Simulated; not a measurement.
# MgS: what the functional changes

Aim: hold the geometry of MgS and change the functional (LDA, PBEsol, r²SCAN), with LAPW and PAW, to see how pressure and electronic structure move.

Program: an electronic-structure code. Level of theory: DFT, scalar-relativistic, functionals as named in each step. These are calculated values, not measurements.

1 further run of the same task is left out (set aside as unsound or not needed).

### Step 1. The system as given

The structure is cubic, space group F-43m (No. 216). Conventional cell: a = 5.697 Å, b = 5.697 Å, c = 5.697 Å, α = 90.00°, β = 90.00°, γ = 90.00°. Around Mg (site symmetry -43m) lie 4 S at 2.47 Å. S (site symmetry -43m) has 4 Mg at 2.47 Å as nearest neighbours.

Coordinates:

```xyz
2
Lattice="0.0000 2.8484 2.8484 2.8484 0.0000 2.8484 2.8484 2.8484 0.0000" Properties=species:S:1:pos:R:3 pbc="T T T"
Mg    0.0000    0.0000    0.0000
S     1.4242    1.4242    1.4242
```

Atoms are numbered in the order of the input: Mg1, S2.

### Step 2. LDA, LAPW

Contents of input.yaml:

```yaml
crystal:
  lattice:
    - [0.0, 2.8483745724, 2.8483745724]
    - [2.8483745724, 0.0, 2.8483745724]
    - [2.8483745724, 2.8483745724, 0.0]
  atoms:
    - { symbol: Mg, position: [0.0, 0.0, 0.0] }
    - { symbol: S, position: [0.25, 0.25, 0.25] }
kpoints:
  mp_grid: { grid: [13, 13, 13] }
  band_path:
    path:
      - [0.0, 0.0, 0.0]
      - [-0.5, -0.5, 0.0]
      - [-0.375, -0.375, 0.25]
      - [-0.375, 0.0, 0.375]
      - [0.0, 0.0, 0.0]
      - [0.0, 0.0, 0.5]
      - [-0.5, -0.25, 0.25]
      - [-0.5, -0.5, 0.0]
    npoints: 5
scf:
  occupations: { method: fermi_dirac, width: 0.05 }
hamiltonian:
  xc: lda
  pseudopotentials: { kind: all_electron, lapw: { basis_error: 0.0005 } }
output:
  forces: true
  stress: true
  eigenvalues: true
```

What it wrote, shortened:

```text
LAPW: plane waves up to 7.679 Å⁻¹, error target 5.0e-4 eV per atom; small_component_spin mean_spin; Mg in spheres of 1.266 Å, 10 of its electrons in bands, Dirac shells []; S in spheres of 1.201 Å, 14 of its electrons in bands, Dirac shells []
[...]
Pseudopotentials: kind: all_electron
Pseudopotential: Mg, LAPW, valence charge 10, Koelling and Harmon's equation, gaussian nucleus
Pseudopotential: S, LAPW, valence charge 14, Koelling and Harmon's equation, gaussian nucleus
Functional definition: SPW92
[...]
Crystal: 2 atoms, lattice volume = 46.219 Å³
Basis set: ecut = 224.684578950759 eV, 339 PW (Γ), exchange–correlation at level 2
Bands: 16, of which v1, the nominal top of the filled ones, is band 12 counted from 1 (11 counted from 0)
Symmetry: 24 space group operations
Space group: F-43m (ITA 216), of the structure as read, at distance tolerance 3.6e-5 Å
k-points: 84 of 2197 (time reversal used)
[...]
SCF iter   1: F=—  HF=-16262.867259 eV  |F-HF|=—  |Δ(HF+E_count)|=         —  Δρ=4.04e-2  dr2=1.48e0  ethr=6.17e-3  ⟨swp⟩=2.0  Hψ=9350  notcnv=0
[...]
SCF iter   7: F=-16262.313733 eV  HF=-16262.313733 eV  |F-HF|=7.09e-10  |Δ(HF+E_count)|=   1.30e-7  Δρ=1.70e-6  dr2=7.52e-10  ethr=7.38e-10  ⟨swp⟩=2.0  Hψ=3696  notcnv=0
[...]
NSCF: frozen V_eff on 36 k-points
SCF converged after 7 iterations
Free energy (F): -16262.313733 eV
[...]
E sigma→0 (E₀):  -16262.313733 eV
Fermi energy:    4.656288 eV
[...]
--- Forces (eV/Å), atoms counted from 1 ---
  atom   1  Mg     0.00000000    -0.00000000     0.00000000
  atom   2  S     -0.00000000     0.00000000     0.00000000
[...]
--- Stress (GPa, compression-positive) ---
       -2.985273      -0.000000      -0.000000
       -0.000000      -2.985273       0.000000
       -0.000000       0.000000      -2.985273
  P = ⅓ Tr σ = -2.9853 GPa (-29.853 kbar)
--- Band table (eV; the first three rows and the last of 84) ---
  k-point 0: bands = ["-199.1521", "-144.8397", "-144.8397", "-144.8397", "-70.1145", "-37.5338", "-37.5338", "-37.5338", "-8.1809", "3.0112", "3.0112", "3.0112", "6.1062", "10.7094", "10.7094", "10.7094"]
[...]
```

It took 20 s on 1 thread, shared host.

Result: pressure -2.99 GPa; gap 3.10 eV, direct at Γ.

### Step 3. LDA, PAW

Changes to input.yaml since step 2:

```diff
@@ -25,3 +25,3 @@
   xc: lda
-  pseudopotentials: { kind: all_electron, lapw: { basis_error: 0.0005 } }
+  pseudopotentials: { kind: paw }
 output:
@@ -30 +30,2 @@
   eigenvalues: true
+  efg: { contact_densities: true }
```

What it wrote, shortened:

```text
[...]
Pseudopotentials: kind: paw
Pseudopotential: Mg, paw, valence charge 10, recommended cutoff 420 eV (normal)
Pseudopotential: S, paw, valence charge 6, recommended cutoff 420 eV (normal)
[... 1 set-up line as earlier in the session ...]
[...]
Crystal: 2 atoms, lattice volume = 46.219 Å³
Basis set: ecut = 420 eV, 893 PW (Γ)
Bands: 12, of which v1, the nominal top of the filled ones, is band 8 counted from 1 (7 counted from 0)
[... 2 set-up lines as earlier in the session ...]
k-points: 84 of 2197 (time reversal used)
[...]
SCF iter   1: F=—  HF=-2773.988694 eV  |F-HF|=—  |Δ(HF+E_count)|=         —  Δρ=5.85e-3  dr2=1.18e-2  ethr=1.77e-3  ⟨swp⟩=6.4  Hψ=6218  notcnv=0
[...]
Fermi energy:    4.411853 eV
[...]
--- Forces (eV/Å), atoms counted from 1 ---
  atom   1  Mg     0.00000000    -0.00000000    -0.00000000
  atom   2  S     -0.00000000     0.00000000     0.00000000
[...]
--- Stress (GPa, compression-positive) ---
       -3.009374       0.000000      -0.000000
        0.000000      -3.009374       0.000000
       -0.000000       0.000000      -3.009374
  P = ⅓ Tr σ = -3.0094 GPa (-30.094 kbar)
--- PAW observables at the nuclei: V_zz in 10²¹ V/m², potentials from the cell's mean, atoms counted from 1 ---
  atom   1  Mg V_zz =    +0.000000   η = 0.0000   by run symmetry: forbidden
            electrostatic potential = -1097.736087 V   contact ρ = 7715.092859 e/Å³
  atom   2  S  V_zz =    +0.000000   η = 0.0000   by run symmetry: forbidden
            electrostatic potential = -1630.697375 V   contact ρ = 19600.314418 e/Å³
--- Band table (eV; the first three rows and the last of 84) ---
  k-point 0: bands = ["-70.3672", "-37.7943", "-37.7943", "-37.7943", "-8.4265", "2.7671", "2.7671", "2.7671", "5.8614", "10.4626", "10.4626", "10.4626"]
[...]
```

Run time: 6.2 s. Hardware: 1 thread, shared host.

Read from it: pressure -3.01 GPa; gap 3.09 eV, direct at Γ.

### Step 4. PBEsol, LAPW

Changes to input.yaml since step 3:

```diff
@@ -24,4 +24,4 @@
 hamiltonian:
-  xc: lda
-  pseudopotentials: { kind: paw }
+  xc: pbesol
+  pseudopotentials: { kind: all_electron, lapw: { basis_error: 0.0005 } }
 output:
@@ -30,2 +30 @@
   eigenvalues: true
-  efg: { contact_densities: true }
```

What it wrote, shortened:

```text
LAPW: plane waves up to 7.669 Å⁻¹, error target 5.0e-4 eV per atom; small_component_spin mean_spin; Mg in spheres of 1.266 Å, 10 of its electrons in bands, Dirac shells []; S in spheres of 1.201 Å, 14 of its electrons in bands, Dirac shells []
[...]
[... 3 set-up lines as earlier in the session ...]
Functional definition: PBEsol
[...]
Crystal: 2 atoms, lattice volume = 46.219 Å³
Basis set: ecut = 224.05397407127026 eV, 339 PW (Γ), exchange–correlation at level 2
Bands: 16, of which v1, the nominal top of the filled ones, is band 12 counted from 1 (11 counted from 0)
[... 2 set-up lines as earlier in the session ...]
[...]
SCF iter   7: F=-16287.975938 eV  HF=-16287.975938 eV  |F-HF|=7.03e-9  |Δ(HF+E_count)|=   1.03e-6  Δρ=3.83e-6  dr2=4.75e-9  ethr=9.69e-9  ⟨swp⟩=2.9  Hψ=3796  notcnv=0
[...]
NSCF: frozen V_eff on 36 k-points
SCF converged after 7 iterations
Free energy (F): -16287.975938 eV
[...]
E sigma→0 (E₀):  -16287.975938 eV
Fermi energy:    4.855065 eV
[...]
--- Forces (eV/Å), atoms counted from 1 ---
  atom   1  Mg     0.00000000    -0.00000000     0.00000000
  atom   2  S     -0.00000000     0.00000000     0.00000000
[...]
--- Stress (GPa, compression-positive) ---
       -1.329003      -0.000000       0.000000
       -0.000000      -1.329003       0.000000
        0.000000       0.000000      -1.329003
  P = ⅓ Tr σ = -1.3290 GPa (-13.290 kbar)
--- Band table (eV; the first three rows and the last of 84) ---
  k-point 0: bands = ["-199.5880", "-144.6340", "-144.6340", "-144.6340", "-70.3306", "-37.2794", "-37.2794", "-37.2794", "-8.0539", "3.1538", "3.1538", "3.1538", "6.3604", "10.9472", "10.9472", "10.9472"]
[...]
```

It took 21 s on 1 thread, shared host.

In short: pressure -1.33 GPa; gap 3.21 eV, direct at Γ.

### Step 5. PBEsol, PAW

Changes to input.yaml since step 4:

```diff
@@ -25,3 +25,3 @@
   xc: pbesol
-  pseudopotentials: { kind: all_electron, lapw: { basis_error: 0.0005 } }
+  pseudopotentials: { kind: paw }
 output:
@@ -30 +30,2 @@
   eigenvalues: true
+  efg: { contact_densities: true }
```

What it wrote, shortened:

```text
[...]
[... 4 set-up lines as earlier in the session ...]
[...]
Crystal: 2 atoms, lattice volume = 46.219 Å³
Basis set: ecut = 420 eV, 893 PW (Γ), exchange–correlation on 54×54×54 points (8 copies of the dense FFT grid, shifted against one another)
Bands: 12, of which v1, the nominal top of the filled ones, is band 8 counted from 1 (7 counted from 0)
[... 2 set-up lines as earlier in the session ...]
k-points: 84 of 2197 (time reversal used)
[...]
SCF iter   1: F=—  HF=-2799.760950 eV  |F-HF|=—  |Δ(HF+E_count)|=         —  Δρ=3.07e-3  dr2=7.23e-3  ethr=1.77e-3  ⟨swp⟩=6.7  Hψ=6219  notcnv=0
[...]
Fermi energy:    4.615991 eV
[...]
--- Forces (eV/Å), atoms counted from 1 ---
  atom   1  Mg     0.00000000    -0.00000000    -0.00000000
  atom   2  S     -0.00000000     0.00000000    -0.00000000
[...]
--- Stress (GPa, compression-positive) ---
       -1.306340       0.000000      -0.000000
        0.000000      -1.306340       0.000000
       -0.000000       0.000000      -1.306340
  P = ⅓ Tr σ = -1.3063 GPa (-13.063 kbar)
--- PAW observables at the nuclei: V_zz in 10²¹ V/m², potentials from the cell's mean, atoms counted from 1 ---
  atom   1  Mg V_zz =    +0.000000   η = 0.0000   by run symmetry: forbidden
            electrostatic potential = -1098.214075 V   contact ρ = 7763.365576 e/Å³
  atom   2  S  V_zz =    -0.000000   η = 0.0000   by run symmetry: forbidden
            electrostatic potential = -1630.395153 V   contact ρ = 19696.553573 e/Å³
--- Band table (eV; the first three rows and the last of 84) ---
  k-point 0: bands = ["-70.5418", "-37.4846", "-37.4846", "-37.4846", "-8.2937", "2.9152", "2.9152", "2.9152", "6.1209", "10.7106", "10.7106", "10.7106"]
[...]
```

Run time: 6.3 s. Hardware: 1 thread, shared host.

This run gives: pressure -1.31 GPa; gap 3.21 eV, direct at Γ.

### Step 6. r²SCAN, LAPW

Changes to input.yaml since step 5:

```diff
@@ -24,4 +24,4 @@
 hamiltonian:
-  xc: pbesol
-  pseudopotentials: { kind: paw }
+  xc: r2scan
+  pseudopotentials: { kind: all_electron, lapw: { basis_error: 0.0005 } }
 output:
@@ -30,2 +30 @@
   eigenvalues: true
-  efg: { contact_densities: true }
```

What it wrote, shortened:

```text
LAPW: plane waves up to 7.665 Å⁻¹, error target 5.0e-4 eV per atom; small_component_spin mean_spin; Mg in spheres of 1.266 Å, 10 of its electrons in bands, Dirac shells []; S in spheres of 1.201 Å, 14 of its electrons in bands, Dirac shells []
[...]
[... 3 set-up lines as earlier in the session ...]
Functional definition: r2SCAN
[...]
Crystal: 2 atoms, lattice volume = 46.219 Å³
Basis set: ecut = 223.81931708064155 eV, 339 PW (Γ), exchange–correlation at level 3
Bands: 16, of which v1, the nominal top of the filled ones, is band 12 counted from 1 (11 counted from 0)
[... 2 set-up lines as earlier in the session ...]
[...]
SCF iter   6: F=-16324.014368 eV  HF=-16324.014368 eV  |F-HF|=2.10e-7  |Δ(HF+E_count)|=   1.80e-6  Δρ=1.42e-5  dr2=5.29e-8  dr2_τ=5.71e-8  ethr=2.31e-9  ⟨swp⟩=3.0  Hψ=3996  notcnv=0
[...]
NSCF: frozen V_eff on 36 k-points
SCF converged after 6 iterations
Free energy (F): -16324.014368 eV
[...]
E sigma→0 (E₀):  -16324.014368 eV
Fermi energy:    5.044644 eV
[...]
--- Forces (eV/Å), atoms counted from 1 ---
  atom   1  Mg     0.00000000    -0.00000000    -0.00000000
  atom   2  S     -0.00000000     0.00000000     0.00000000
[...]
--- Stress (GPa, compression-positive) ---
       -1.076751       0.000000      -0.000000
        0.000000      -1.076751       0.000000
       -0.000000       0.000000      -1.076751
  P = ⅓ Tr σ = -1.0768 GPa (-10.768 kbar)
--- Band table (eV; the first three rows and the last of 84) ---
  k-point 0: bands = ["-204.6580", "-147.3434", "-147.3434", "-147.3434", "-73.7784", "-38.8895", "-38.8895", "-38.8895", "-8.7537", "2.9243", "2.9243", "2.9243", "6.9697", "11.4624", "11.4624", "11.4624"]
[...]
```

Wall time 24 s (1 thread, shared host).

In short: pressure -1.08 GPa; gap 4.05 eV, direct at Γ.

### Step 7. r²SCAN, PAW

Changes to input.yaml since step 6:

```diff
@@ -25,3 +25,3 @@
   xc: r2scan
-  pseudopotentials: { kind: all_electron, lapw: { basis_error: 0.0005 } }
+  pseudopotentials: { kind: paw }
 output:
@@ -30 +30,2 @@
   eigenvalues: true
+  efg: { contact_densities: true }
```

What it wrote, shortened:

```text
[...]
[... 1 set-up line as earlier in the session ...]
Pseudopotential: Mg, paw, valence charge 10, recommended cutoff 500 eV (meta_gga)
Pseudopotential: S, paw, valence charge 6, recommended cutoff 500 eV (meta_gga)
[... 1 set-up line as earlier in the session ...]
[...]
Crystal: 2 atoms, lattice volume = 46.219 Å³
Basis set: ecut = 500 eV, 1211 PW (Γ), exchange–correlation on 120×120×120 points (64 copies of the dense FFT grid, shifted against one another)
Bands: 12, of which v1, the nominal top of the filled ones, is band 8 counted from 1 (7 counted from 0)
[... 2 set-up lines as earlier in the session ...]
k-points: 84 of 2197 (time reversal used)
[...]
SCF iter   1: F=—  HF=-2835.485228 eV  |F-HF|=—  |Δ(HF+E_count)|=         —  Δρ=6.13e-3  dr2=6.66e-3  dr2_τ=6.43e-3  ethr=1.77e-3  ⟨swp⟩=5.5  Hψ=6329  notcnv=0
[...]
Fermi energy:    4.806744 eV
[...]
--- Forces (eV/Å), atoms counted from 1 ---
  atom   1  Mg     0.00000000    -0.00000000     0.00000000
  atom   2  S     -0.00000000     0.00000000     0.00000000
[...]
--- Stress (GPa, compression-positive) ---
       -1.059356      -0.000000       0.000000
       -0.000000      -1.059356       0.000000
        0.000000       0.000000      -1.059356
  P = ⅓ Tr σ = -1.0594 GPa (-10.594 kbar)
--- PAW observables at the nuclei: V_zz in 10²¹ V/m², potentials from the cell's mean, atoms counted from 1 ---
  atom   1  Mg V_zz =    -0.000000   η = 0.0000   by run symmetry: forbidden
            electrostatic potential = -1099.235951 V   contact ρ = 7783.075637 e/Å³
  atom   2  S  V_zz =    -0.000000   η = 0.0000   by run symmetry: forbidden
            electrostatic potential = -1630.145382 V   contact ρ = 19733.436428 e/Å³
--- Band table (eV; the first three rows and the last of 84) ---
  k-point 0: bands = ["-73.8906", "-38.9912", "-38.9912", "-38.9912", "-8.9911", "2.6868", "2.6868", "2.6868", "6.7312", "11.2207", "11.2207", "11.2207"]
[...]
```

It took 13 s on 1 thread, shared host.

This run gives: pressure -1.06 GPa; gap 4.04 eV, direct at Γ.

### Step 8. Functionals side by side

```
         run  pressure (GPa)  gap (eV)  SCF cycles, all passes   time
   LDA, LAPW           -2.99      3.10                       7   20 s
    LDA, PAW           -3.01      3.09                       6  6.2 s
PBEsol, LAPW           -1.33      3.21                       7   21 s
 PBEsol, PAW           -1.31      3.21                       6  6.3 s
r²SCAN, LAPW           -1.08      4.05                       6   24 s
 r²SCAN, PAW           -1.06      4.04                       6   13 s
```

Highest filled and lowest empty level at the labelled points (eV from each run's valence-band top):

```csv
point,LDA top,LDA bottom,PBEsol top,PBEsol bottom,r²SCAN top,r²SCAN bottom
Γ,0.00,3.10,0.00,3.21,0.00,4.05
X,-1.03,3.67,-1.02,3.72,-1.02,4.33
U,-0.81,4.61,-0.81,4.67,-0.81,5.31
K,-0.81,4.61,-0.81,4.67,-0.81,5.31
Γ,0.00,3.10,0.00,3.21,0.00,4.05
L,-0.33,4.80,-0.32,4.92,-0.32,5.73
W,-1.33,5.33,-1.32,5.37,-1.30,5.97
X,-1.03,3.67,-1.02,3.72,-1.02,4.33
```

### Step 9. Outcome

```
               quantity      value
   pressure, LDA (LAPW)  -2.99 GPa
pressure, PBEsol (LAPW)  -1.33 GPa
pressure, r²SCAN (LAPW)  -1.08 GPa
               gap, LDA    3.10 eV
            gap, PBEsol    3.21 eV
            gap, r²SCAN    4.05 eV
```

LAPW pressures run LDA (-3.0 GPa) < PBEsol (-1.3 GPa) < r²SCAN (-1.1 GPa); a lower pressure means a smaller equilibrium volume. Gaps: LDA 3.10, PBEsol 3.21, r²SCAN 4.05 eV. These are Kohn-Sham gaps; semilocal ones mostly lie below the measured gap. Over the pairs set side by side here (LDA, PBEsol, r²SCAN), PAW stays within 0.02 GPa of LAPW.
